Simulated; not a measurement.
**Notes on LaCuGe**

```
Cu Ge La
1.0
     4.31174    0.00000    0.00000
    -2.15587    3.73408    0.00000
     0.00000    0.00000    7.93436
Cu Ge La
2 2 2
Direct
  0.33330 0.66670 0.25000
  0.66660 0.33330 0.75000
  0.33330 0.66670 0.75000
  0.66660 0.33330 0.25000
  0.00000 0.00000 0.00000
  0.00000 0.00000 0.50000
```

Level: PBE, no spin polarisation; 420 eV; 9×9×5 Γ-centred mesh; fermi-dirac occupations (width 0.1 eV); the program, fixed geometry.

(1) Is there a gap?

(2) Which element gives electrons and which takes them?

(3) Are the atoms at rest?

(4) Describe some of the short contacts.

(5) What does the stress say?

(6) Is it stable against the elements?

Origin: a known structure type with other elements, at an estimated volume, so it need not be a known compound. Caveats: f levels without a U or exact exchange are poorly placed.

Results:

(1) It is a metal, with about 0.92 states/eV a cell as the mean within 0.25 eV of the Fermi level, mostly La d (47 %) and Ge p (28 %).

(2) Bader charges in e: La +1.42, Cu -0.40, Ge -1.02. In the mean La gives up most and Ge takes most.

(3) The forces vanish by the symmetry of the sites.

(4) Cu–Ge at 2.49 Å: least valence density 0.37 e/Å³ and ELF 0.46 there. La–Cu at 3.18 Å: least valence density 0.14 e/Å³ and ELF 0.14 there. La–Ge at 3.18 Å: least valence density 0.17 e/Å³ and ELF 0.19 there. Both are smooth PAW fields, read partly inside the augmentation spheres.

(5) The pressure is 3.4 GPa (compression positive), so with the atoms held at these fractions the cell would first expand. The principal stresses 3.0, 3.0, 4.1 GPa differ, so its shape would change too.

(6) -0.66 eV an atom against the elements' usual phases (free molecules for gases, crystals otherwise, with no correction for O₂ or N₂), so it is bound against them; other compounds may still compete. Relaxing would lower it.

Timing: the run behind this (6 atoms in its input) took 82 s of wall time on one thread (processor not recorded). The program was a development build.
